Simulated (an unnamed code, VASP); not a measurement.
# Two plane-wave programs on Cr

```
Cr
1.0
    -1.41496    1.41496    1.41496
     1.41496   -1.41496    1.41496
     1.41496    1.41496   -1.41496
Cr
1
Direct
  0.00000 0.00000 0.00000
```

Alike in both runs: task single point; functional r2SCAN; k mesh 15 × 15 × 15; occupations gaussian, width 0.6 eV; no spin polarisation.

|  | VASP | unnamed code |
| --- | --- | --- |
| version | VASP 6.6.1 | unnamed code |
| potentials or method | VASP PAW PBE potentials, release 64 (Cr_pv) | plane waves (500 eV) with PAW, scalar-relativistic |
| plane-wave cutoff (eV) | 520 | 500 |
| valence electrons in the cell | 12 | 14 |

|  | VASP | unnamed code | unnamed code less VASP |
| --- | --- | --- | --- |
| pressure (GPa) | 1.2 | 0.6 | -0.67 |

With one functional, cell and mesh, what is left measures potentials, basis and numerics. The two sets of potentials don't hold the same shells in valence.

Caveats: the PAW data sets were made with another functional, which shifts forces and pressure a little (VASP); the run has no spin polarisation. Spin polarisation is off, so any magnetic state and its effect on volume and gap are missing.

How long it took:

- unnamed code: 1.7 s of wall time on 2 threads of an Arm Neoverse V1, started by `dft run input.yaml --threads 2 --pin off --max-ram 5120MiB --backend cpu --events-out ev --progress --plain --runs-dir out`.

Each run was timed once on a shared host, so it is rough. A run may also have computed things that aren't shown. The unnamed code was a development build. These times show the scale of the cost.
